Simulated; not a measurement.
Method: DFT PBE, scalar-relativistic, plane waves, PAW. All cells share a 420 eV cutoff and Γ-centred k meshes spaced about 0.3 Å⁻¹ or finer (0.25 for metals, 2π included). No spin polarisation in the final relaxations.

All energies are static (0 K, no zero-point motion). All come from trial cells, and lower structures may exist.

Task: Order these relaxed structures of Al4Sn3 by energy, lowest first, with the energy over the lowest of them.
A.

```
CELL_PARAMETERS angstrom
1.61823 0.93429 17.11095
-1.61823 0.93429 17.11095
0.00000 -1.86858 17.11095
ATOMIC_POSITIONS crystal
Al 0.43952 0.43952 0.43952
Al 0.14653 0.14653 0.14653
Al 0.85347 0.85347 0.85347
Al 0.56048 0.56048 0.56048
Sn 0.00000 0.00000 0.00000
Sn 0.72558 0.72558 0.72558
Sn 0.27442 0.27442 0.27442
```

B.

```
CELL_PARAMETERS angstrom
-4.28587 4.28587 4.28587
4.28587 -4.28587 4.28587
4.28587 4.28587 -4.28587
ATOMIC_POSITIONS crystal
Al 0.32914 0.50000 0.00000
Al 0.50000 0.00000 0.82914
Al 0.50000 0.00000 0.32914
Al 0.82914 0.50000 0.00000
Al 0.00000 0.32914 0.50000
Al 0.00000 0.82914 0.50000
Al 0.67086 0.67086 0.67086
Al 0.17086 0.17086 0.17086
Sn 0.75000 0.87500 0.12500
Sn 0.37500 0.25000 0.62500
Sn 0.12500 0.75000 0.87500
Sn 0.25000 0.62500 0.37500
Sn 0.87500 0.12500 0.75000
Sn 0.62500 0.37500 0.25000
```

C.

```
CELL_PARAMETERS angstrom
1.83982 1.06222 13.78649
-1.83982 1.06222 13.78649
0.00000 -2.12444 13.78649
ATOMIC_POSITIONS crystal
Al 0.14526 0.14526 0.14526
Al 0.85474 0.85474 0.85474
Al 0.71460 0.71460 0.71460
Al 0.28540 0.28540 0.28540
Sn 0.00000 0.00000 0.00000
Sn 0.57027 0.57027 0.57027
Sn 0.42973 0.42973 0.42973
```

D.

```
CELL_PARAMETERS angstrom
3.45950 -5.91722 0.00000
3.45950 5.91722 0.00000
0.00000 0.00000 3.92498
ATOMIC_POSITIONS crystal
Al 0.62618 0.37382 0.50000
Al 0.69843 0.69843 0.00000
Al 0.37382 0.62618 0.50000
Al 0.30157 0.30157 0.00000
Sn 0.00000 0.50000 0.00000
Sn 0.00000 0.00000 0.50000
Sn 0.50000 0.00000 0.00000
```

Result: A (0 meV/atom), D (27 meV/atom), B (58 meV/atom), C (71 meV/atom). Forms: A Al and Sn ordered on fcc sites, R-3m; D Cmmm; B I-43d; C R-3m. Counting all near atoms (those within 1.25 times the shortest distance at each site; a plus sign parts nearer from farther groups; a slash parts the counts of unlike sites): A has Al 12/6+6, Sn 12; D has Al 9, Sn 4/6+2; B has Al 9, Sn 8; C has Al 6, Sn 6. Even the lowest lies +0.14 eV/atom against the elements.

The k mesh leaves some 4 meV/atom of noise in the energy of each metallic cell. Cells relaxed within their symmetry can be saddle points. Some structure types and database cells were kept out of the candidates from the start, so a known form may be missing.

Cost: 8 of the runs behind this (PBE cell relaxation; inputs of 7 to 14 atoms) needed 31 s to 6.5 min of wall time each (median 85 s), on one thread of Arm Neoverse V2. Launch command: `dft run input.yaml --threads 1 --pin off --max-ram 2560MiB --backend cpu --events-out ev --progress --plain --runs-dir out`. The hosts were shared with other jobs. The program was a development build.
